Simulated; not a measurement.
# Li: pressure and energy above lowest point against volume per atom

All results are calculated (development build). Equation of state of a cubic crystal from periodic Kohn-Sham density functional theory without spin; pressure corrected for the finite basis.

Cell of the first row (space group Fm-3m, No. 225):
```
CELL_PARAMETERS angstrom
0.00000 2.11790 2.11790
2.11790 0.00000 2.11790
2.11790 2.11790 0.00000
ATOMIC_POSITIONS crystal
Li 0.00000 0.00000 0.00000
```

Settings of every row: formula Li; structure type fcc; functional PBE; spin treatment none; k mesh 22x22x22; occupation method fermi-dirac; occupation width 0.061225619 eV; wave cutoff 700 eV; datasets hard PAW; density cutoff ratio 4.

Limits: a cubic model structure, not a phase known at ambient conditions; the SCF threshold is loose for a stress in some rows.

| row | volume per atom (Å³) | pressure (GPa) | energy above lowest point (meV/atom) |
| --- | --- | --- | --- |
| 1 | 19 | 0.954 | 3.47 |
| 2 | 19.404 | 0.61 | 1.51 |
| 3 | 19.809 | 0.294 | 0.37 |
| 4 | 20.213 | 0.006 | 0 |
| 5 | 20.617 | -0.259 | 0.32 |
| 6 | 21.021 | ? | ? |
| 7 | 21.426 | -0.725 | 2.84 |

Question: what pressure and energy above lowest point should row 6 give?

Worked fit of pressure. Take u = (V_r/V)^(2/3) − 1 with V_r = 20.011 Å³ an atom, which is twice the finite (Eulerian) strain; such expansions in the strain, on which the Birch-Murnaghan equation of state is built, carry the rest volume and the bulk modulus. The shown rows have u = 0.03517, 0.02075, 0.00679, -0.00667, -0.01969, -0.04453. Least squares give pressure = 0.1468 + 21.457 × u + 42.25 × u² GPa; a straight line predicts inner rows, each left out in turn, worse (root mean square 0.026 against 0.00053 GPa). All shown rows lie on it to the printed digit. The pressure vanishes at u = -0.0069, or V = 20.22 Å³ an atom, and there the bulk modulus at fixed shape and fractions is B = −V dP/dV = (2/3)(1 + u) dP/du = 13.8 GPa. The withheld row has u = -0.03229, so the fit gives 0.1468 + 21.457 × (-0.03229) + 42.25 × (-0.03229)² = -0.502 GPa.

The calculation gave -0.502 GPa. The fit meets it to the printed digit.

Worked fit of energy above lowest point. Take u = (V_r/V)^(2/3) − 1 with V_r = 20.011 Å³ an atom, which is twice the finite (Eulerian) strain; such expansions in the strain, on which the Birch-Murnaghan equation of state is built, carry the rest volume and the bulk modulus. The shown rows have u = 0.03517, 0.02075, 0.00679, -0.00667, -0.01969, -0.04453. Least squares give energy above lowest point = 0.094 + 27.6 × u + 1971.1 × u² − 749 × u³ meV/atom; a parabola predicts inner rows, each left out in turn, worse (root mean square 0.015 against 0.0031 meV/atom). All shown rows lie on it to the printed digit. Its lowest point lies at u = -0.0070, or V = 20.22 Å³ an atom, and the curvature there gives the bulk modulus at fixed shape and fractions, B = (4/9)(1 + u)² E″(u)/V = 13.8 GPa. The withheld row has u = -0.03229, so the fit gives 0.094 + 27.6 × (-0.03229) + 1971.1 × (-0.03229)² − 749 × (-0.03229)³ = 1.28 meV/atom.

The calculation gave 1.29 meV/atom. The fit lies 0.01 meV/atom (0.29 % of the column's range) below it, one unit of the last digit.
